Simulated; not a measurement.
A run on SiO2 built on the rutile prototype left the output below. Cell and atoms come from a relaxation with PBEsol.

Structure:
```cif
data_structure
_symmetry_space_group_name_H-M 'P 1'
_symmetry_Int_Tables_number 1
_cell_length_a 4.1946
_cell_length_b 4.1946
_cell_length_c 2.6785
_cell_angle_alpha 90.000
_cell_angle_beta 90.000
_cell_angle_gamma 90.000
_cell_volume 47.13
loop_
_atom_site_label
_atom_site_type_symbol
_atom_site_fract_x
_atom_site_fract_y
_atom_site_fract_z
_atom_site_occupancy
Si1 Si 0.00000 0.00000 0.00000 1
Si2 Si 0.50000 0.50000 0.50000 1
O1 O 0.30606 0.30606 0.00000 1
O2 O 0.19394 0.80606 0.50000 1
O3 O 0.80606 0.19394 0.50000 1
O4 O 0.69394 0.69394 0.00000 1
```

What the program printed (shortened):
```
Pseudopotential: Si, paw, valence charge 4, recommended cutoff 420 eV (normal)
Pseudopotential: O, paw, valence charge 6, recommended cutoff 420 eV (normal)
Functional definition: PBEsol
Crystal: 6 atoms, lattice volume = 47.127 Å³
Basis set: ecut = 420 eV, 917 PW (Γ)
Bands: 22, of which v1, the nominal top of the filled ones, is band 16 counted from 1 (15 counted from 0)
Symmetry: 16 space group operations
k-points: 148 of 288 (irreducible under 1 space group operation, time reversal used)
preconditioner: auto → none  [insulator: Δε(μ)=5.246 eV  ℏωp=30.6 eV]
SCF 1 converged in 7 iterations: F = -3492.820064 eV  dr2 = 1.10e-11
SCF 1 converged in 4 iterations: F = -3492.825272 eV  dr2 = 1.86e-8
SCF converged after 7 iterations
Free energy (F): -3492.820064 eV
Fermi energy:    10.317669 eV
--- Per-component energies (eV) ---
  E_band       = 58.887882
  E_kinetic    = 810.852359
  E_local      = -1221.441060
  E_nonlocal   = 237.796557
  E_hartree    = 430.406662
  E_xc         = -407.243167
  E_vxc        = -476.856967
  E_paw        = -1610.949792
  E_vpaw       = -152.286487
  E_ewald      = -1732.456060
  E_core_change = 0.204273
--- Phonons (Γ-DFPT): 4 representative perturbations + reference, on 148 of 288 k-points ---
  Γ frequencies (cm⁻¹): 0.00 0.00 0.00 216.32 374.87 448.00 448.00 560.72 560.72 571.18 571.18 575.13 644.24 736.56 740.84 808.82 808.82 924.46
  ε∞ (high-frequency dielectric tensor):
        3.426502     0.000000     0.000000
        0.000000     3.426502     0.000000
        0.000000     0.000000     3.603483
  ε⁰ (static dielectric tensor: ions relaxed, cell fixed):
       11.805548     0.000000     0.000000
        0.000000    11.805548     0.000000
        0.000000     0.000000     9.212086
  ε⁰ − ε∞ (ionic part):
        8.379046     0.000000     0.000000
        0.000000     8.379046     0.000000
        0.000000     0.000000     5.608603
  Born effective charges Z* (e; rows j = field, columns β = displacement):
    site 0:
         3.82120    0.38486    0.00000
         0.38486    3.82120    0.00000
         0.00000    0.00000    4.08328
    site 1:
         3.82120   -0.38486    0.00000
        -0.38486    3.82120    0.00000
         0.00000    0.00000    4.08328
    site 2:
        -1.91060   -0.59466    0.00000
        -0.59466   -1.91060    0.00000
         0.00000    0.00000   -2.04164
    site 3:
        -1.91060    0.59466    0.00000
         0.59466   -1.91060    0.00000
         0.00000    0.00000   -2.04164
    site 4:
        -1.91060    0.59466    0.00000
         0.59466   -1.91060    0.00000
         0.00000    0.00000   -2.04164
    site 5:
        -1.91060   -0.59466    0.00000
        -0.59466   -1.91060    0.00000
         0.00000    0.00000   -2.04164
  ε∞ is read to err by 8.8e-3, Z* by 1.5e-2 e
  optical modes at Γ without the LO–TO term, one row a degenerate level:
      ω (cm⁻¹)  modes    IR ((D/Å)²/amu)
        216.32      1             0.0000
        374.87      1             0.0000
        448.00      2            61.1731
        560.72      2             8.6604
        571.18      2             0.0000
        575.13      1             0.0000
        644.24      1            51.4357
        736.56      1             0.0000
        740.84      1             0.0000
        808.82      2            24.8222
        924.46      1             0.0000
  optical modes at Γ + LO–TO along q̂ = [1.0000, 0.0000, 0.0000]:
      ω (cm⁻¹)  modes    IR ((D/Å)²/amu)
        216.32      1             0.0000
        374.87      1             0.0000
        448.00      1            30.5866
        542.58      1             0.3986
        560.72      1             4.3302
        571.18      2             0.0000
        575.13      1             0.0000
        644.24      1            51.4357
        684.29      1             5.9141
        736.56      1             0.0000
        740.84      1             0.0000
        808.82      1            12.4111
        924.46      1             0.0000
       1015.75      1            41.0152
  optical modes at Γ + LO–TO along q̂ = [0.0000, 1.0000, 0.0000]: as above
  optical modes at Γ + LO–TO along q̂ = [0.0000, 0.0000, 1.0000]:
      ω (cm⁻¹)  modes    IR ((D/Å)²/amu)
        216.32      1             0.0000
        374.87      1             0.0000
        448.00      2            61.1731
        560.72      2             8.6604
        571.18      2             0.0000
        575.13      1             0.0000
        736.56      1             0.0000
        740.84      1             0.0000
        808.82      2            24.8222
        924.46      1             0.0000
       1030.07      1            51.4357
```

**Question.** Write the input file that gave this output.

**Answer.**
```yaml
crystal:
  # lattice and atoms as above
kpoints:
  mp_grid: { grid: [6, 6, 8] }
hamiltonian:
  xc: pbesol
scf:
  occupations: { method: fixed }
phonons:
  method: dfpt
  dielectric: true
  qpoints: [[0, 0, 0]]
  rigid_motions: translations
```
Frequencies at Γ with ε∞ and Born charges come from phonons by dfpt with dielectric on. Not every key shows in the log; this is the file that was used.

Run as `dft run input.yaml --threads 4 --pin off --max-ram 7372MiB --backend cpu --events-out ev --progress --plain --runs-dir out`. Wall time 35 s on 4 threads of Intel(R) Xeon(R) Platinum 8259CL CPU @ 2.50GHz (Skylake/Cascade Lake) (shared host); peak host memory 0.97 GiB.

No spin polarisation and no zero-point or thermal motion.
